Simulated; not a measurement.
A free-standing honeycomb monolayer of InP, relaxed with r2SCAN, was run in a plane-wave code under altered settings. All numbers are computed, without spin polarisation but where a row says otherwise.

```
CELL_PARAMETERS angstrom
4.19782 0.00000 0.00000
-2.09891 3.63542 0.00000
0.00000 0.00000 24.60000
ATOMIC_POSITIONS crystal
In 0.33333 0.66667 0.32501
P 0.66667 0.33333 0.34166
```
Periodic in the plane only; c spans the vacuum.

The base run's other keys:
```yaml
crystal:
  periodic: [true, true, false]
kpoints:
  mp_grid: { grid: [6, 6, 1] }
hamiltonian:
  xc: hse06
scf:
  occupations: { method: fixed }
  n_extra_bands: 4
```

It takes 17 iterations with 7229 plane waves at 420 eV and 7 k points, and leaves a mean stress of -0.11 N/m. The gap over this mesh is 1.842 eV. It ran on 4 threads of Arm Neoverse N1 (shared host).

Outcomes, with energy and stress as changes against the base:

| setting | outcome | ΔF (meV/atom) | Δ mean stress (N/m) | gap on the mesh (eV) | iterations | wall time |
| --- | --- | --- | --- | --- | --- | --- |
| hamiltonian.xc: pbe0 | converged | – | -0.1 | 2.504 | 20 | 120 s |
| scf.exx.ecutfock_ratio: 2 | converged | 0.0 | 0.0 | 1.842 | 17 | 2.4 min |
| kpoints.mp_grid.grid: [4, 4, 1] | converged | +27 | 0.0 | 2.151 | 17 | 34 s |

A dash marks a value that wasn't obtained or can't be compared. Stress is positive in compression. The base took 100 s.

- hamiltonian.xc: pbe0. The mean stress moves by -0.1 N/m and the gap on the mesh by +0.662 eV (to 2.504). It's another functional on the same cell, so totals aren't comparable.
- kpoints.mp_grid.grid: [4, 4, 1]. The free energy moves by +27 meV an atom, the mean stress by 0.0 N/m and the gap on the mesh by +0.309 eV (to 2.151). The gap changes mostly because other points are sampled; a mesh that misses a band edge overestimates it. The mesh is too coarse.

Within 1 meV an atom, 0.1 N/m and 0.005 eV of the base stay: scf.exx.ecutfock_ratio: 2.

No spin-orbit coupling is included; it can move band edges with weight on the heavy atoms by tenths of an eV.

The program warns that its thresholds are loose for a hybrid's stress.

The meshes of the hybrids are coarse, so their gaps aren't converged to the digits shown.
